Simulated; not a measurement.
This input for ThSO (PbFCl-type structure) was spoiled on purpose:

```yaml
crystal:
  lattice:
    - [3.9784291378, 0.0, 0.0]
    - [0.0, 3.9784291378, 0.0]
    - [0.0, 0.0, 6.7844376168]
  atoms:
    - { symbol: Th, position: [0.5, 0.0, 0.199891784] }
    - { symbol: Th, position: [0.0, 0.5, 0.800108216] }
    - { symbol: O, position: [0.0, 0.0, 0.0] }
    - { symbol: O, position: [0.5, 0.5, 0.0] }
    - { symbol: S, position: [0.5, 0.0, 0.6379386661] }
    - { symbol: S, position: [0.0, 0.5, 0.3620613339] }
basis:
  ecutwfc: 420
  ecutrho_ratio: 4
kpoints:
  mp_grid: { grid: [6, 6, 4] }
hamiltonian:
  xc: pbe
  hubbard: { sites: [{ species: Th, l: g, u_eff: 30.0 }] }
scf:
  occupations: { method: gaussian, width: 0.05 }
  max_iter: 80
output:
  forces: true
  stress: true
```

Launched as:
```sh
dft run input.yaml --threads 4 --pin off --max-ram 8192MiB --backend cpu --events-out ev --progress --plain --runs-dir out
```

Task: What is wrong with it?

Result: A U on a shell that isn't there. Against the sound input: hamiltonian.hubbard: {"sites": [{"species": "Th", "l": "g", "u_eff": 30.0}]} (the cap on iterations is only a precaution).

What the program printed:

```
Error: YAML parse error: error: line 20 column 12: hamiltonian.hubbard: unknown variant `g`, expected one of `s`, `p`, `d`, `f`
  --> <input>:20:12
   |
```

The input was refused before any iteration. It ran for 0.02 s on 4 threads of Arm Neoverse V2, with other jobs on the host, peak memory 0.022 GiB. The run before the change (PBE, 420 eV, 6×6×4 mesh) gave:

```tsv
run	P (GPa)	gap on the mesh (eV)	cell moment (μB)	largest force component (eV/Å)
sound	0.0	1.12	–	0.006
```

The start was a prototype's sites filled with these elements; the Crystallography Open Database holds the compound in this structure.

Of that run: Semilocal functionals underestimate band gaps, commonly by a third or more.
